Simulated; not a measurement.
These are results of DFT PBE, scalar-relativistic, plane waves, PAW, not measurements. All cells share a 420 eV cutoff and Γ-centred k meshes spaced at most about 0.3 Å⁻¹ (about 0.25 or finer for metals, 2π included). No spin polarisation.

These are static total energies at zero pressure.

Compare these two cells of Cu2PbS4, each relaxed at this level.

A.

```yaml
crystal:
  lattice:
    - [5.25128, 0.00000, 0.00000]
    - [0.00000, 5.25128, 0.00000]
    - [0.00000, 0.00000, 5.65662]
  atoms:
    - { symbol: Cu, position: [0.50000, 0.00000, 0.00000] }
    - { symbol: Cu, position: [0.00000, 0.50000, 0.00000] }
    - { symbol: Pb, position: [0.00000, 0.00000, 0.50000] }
    - { symbol: S, position: [0.72010, 0.72010, 0.22617] }
    - { symbol: S, position: [0.72010, 0.27991, 0.77383] }
    - { symbol: S, position: [0.27991, 0.27991, 0.22617] }
    - { symbol: S, position: [0.27991, 0.72010, 0.77383] }
```

B.

```yaml
crystal:
  lattice:
    - [3.39242, 0.00000, 0.00000]
    - [0.00000, 3.39242, 0.00000]
    - [0.00000, 0.00000, 13.14454]
  atoms:
    - { symbol: Cu, position: [0.50000, 0.50000, 0.86767] }
    - { symbol: Cu, position: [0.00000, 0.00000, 0.38654] }
    - { symbol: Pb, position: [0.50000, 0.50000, 0.10285] }
    - { symbol: S, position: [0.00000, 0.00000, 0.21483] }
    - { symbol: S, position: [0.50000, 0.50000, 0.59730] }
    - { symbol: S, position: [0.50000, 0.50000, 0.44662] }
    - { symbol: S, position: [0.00000, 0.00000, 0.88419] }
```

Task: Which would you expect to be lower, and how large is the difference?

Result: A is lower, by 56 meV/atom. A has space group P-42m (No. 111), 22.3 Å³/atom and no gap on its mesh; B has space group P4mm (No. 99), 21.6 Å³/atom and no gap. Counting S atoms around Cu and Pb (those within 1.25 times the shortest such distance or 1.15 times the sum of covalent radii, 1.27 where that leaves under three; a plus sign parts nearer from farther groups; a slash parts the counts of unlike sites), A has Cu 4, Pb 4 and B has Cu 4/1+4, Pb 4. B holds S–S pairs (shortest 1.98 Å); in A the shortest S–S distance is 3.27 Å. Both come from invented guesses.

Weakly bound directions are ill-defined at this level, which has no dispersion term (P4mm), and this can change margins and order among such cells. These runs have no spin–orbit coupling, which can matter for Pb. No Hubbard U is applied to the 3d shell of Cu. Cells relaxed within their symmetry can be saddle points.
